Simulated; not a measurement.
All numbers below come from an electronic-structure code, DFT PBE, scalar-relativistic, plane waves, PAW. All cells share a 420 eV cutoff and Γ-centred k meshes spaced at most about 0.3 Å⁻¹ (about 0.25 or finer for metals, 2π included). Spin is collinear in cells that carry moments; the others ran without spin or lost their moments.

These are static total energies at zero pressure.

Problem. Order these relaxed structures of MoF by energy, lowest first, with the energy over the lowest of them.
1.
(no moments)
```cif
data_structure
_symmetry_space_group_name_H-M 'Fd-3m:1'
_symmetry_Int_Tables_number 227
_cell_length_a 5.8724
_cell_length_b 5.8724
_cell_length_c 5.8724
_cell_angle_alpha 90.000
_cell_angle_beta 90.000
_cell_angle_gamma 90.000
_cell_volume 202.51
loop_
_atom_site_label
_atom_site_type_symbol
_atom_site_symmetry_multiplicity
_atom_site_Wyckoff_symbol
_atom_site_fract_x
_atom_site_fract_y
_atom_site_fract_z
_atom_site_occupancy
Mo1 Mo 8 b 0.00000 0.00000 0.50000 1
F1 F 8 a 0.50000 0.00000 0.50000 1
```

2.
(parallel moments up to 1.6 μB)
```cif
data_structure
_symmetry_space_group_name_H-M 'Fm-3m'
_symmetry_Int_Tables_number 225
_cell_length_a 4.8127
_cell_length_b 4.8127
_cell_length_c 4.8127
_cell_angle_alpha 90.000
_cell_angle_beta 90.000
_cell_angle_gamma 90.000
_cell_volume 111.47
loop_
_atom_site_label
_atom_site_type_symbol
_atom_site_symmetry_multiplicity
_atom_site_Wyckoff_symbol
_atom_site_fract_x
_atom_site_fract_y
_atom_site_fract_z
_atom_site_occupancy
Mo1 Mo 4 a 0.00000 0.00000 0.00000 1
F1 F 4 b 0.50000 0.00000 0.00000 1
```

3.
(no moments)
```cif
data_structure
_symmetry_space_group_name_H-M 'P4/mmm'
_symmetry_Int_Tables_number 123
_cell_length_a 3.2627
_cell_length_b 3.2627
_cell_length_c 2.4358
_cell_angle_alpha 90.000
_cell_angle_beta 90.000
_cell_angle_gamma 90.000
_cell_volume 25.93
loop_
_atom_site_label
_atom_site_type_symbol
_atom_site_symmetry_multiplicity
_atom_site_Wyckoff_symbol
_atom_site_fract_x
_atom_site_fract_y
_atom_site_fract_z
_atom_site_occupancy
Mo1 Mo 1 a 0.00000 0.00000 0.00000 1
F1 F 1 d 0.50000 0.50000 0.50000 1
```

4.
(no moments)
```cif
data_structure
_symmetry_space_group_name_H-M 'R-3m:H'
_symmetry_Int_Tables_number 166
_cell_length_a 2.6737
_cell_length_b 2.6737
_cell_length_c 12.1727
_cell_angle_alpha 90.000
_cell_angle_beta 90.000
_cell_angle_gamma 120.000
_cell_volume 75.36
loop_
_atom_site_label
_atom_site_type_symbol
_atom_site_symmetry_multiplicity
_atom_site_Wyckoff_symbol
_atom_site_fract_x
_atom_site_fract_y
_atom_site_fract_z
_atom_site_occupancy
Mo1 Mo 3 a 0.00000 0.00000 0.00000 1
F1 F 3 b 0.66667 0.33333 0.83333 1
```

Solution. 4 (0 meV/atom), 1 (332 meV/atom), 3 (613 meV/atom), 2 (915 meV/atom). Forms: cell 4 R-3m; cell 1 Fd-3m; cell 3 P4/mmm; cell 2 rock salt type, Fm-3m. Counting F atoms around Mo (those within 1.25 times the shortest such distance or 1.15 times the sum of covalent radii, 1.27 where that leaves under three; a plus sign parts nearer from farther groups; the shortest distance is added where it exceeds 1.18 times the sum of covalent radii): cell 4 has Mo 6 from 2.5 Å; cell 1 has Mo 4+6 from 2.5 Å; cell 3 has Mo 8 from 2.6 Å; cell 2 has Mo 6. All come from invented guesses. The lowest form computed isn't among them: it has space group P-6m2 (No. 187), 12.4 Å³/atom and lies 44 meV/atom below the best shown.

In P4/mmm an odd number of electrons in the primitive cell allows no gap without spin; a larger cell or a magnetic state could open one. The magnetic state reached may not be the lowest. Cells relaxed within their symmetry can be saddle points. Some types were kept out of the candidates beforehand, so the set may lack a known form.
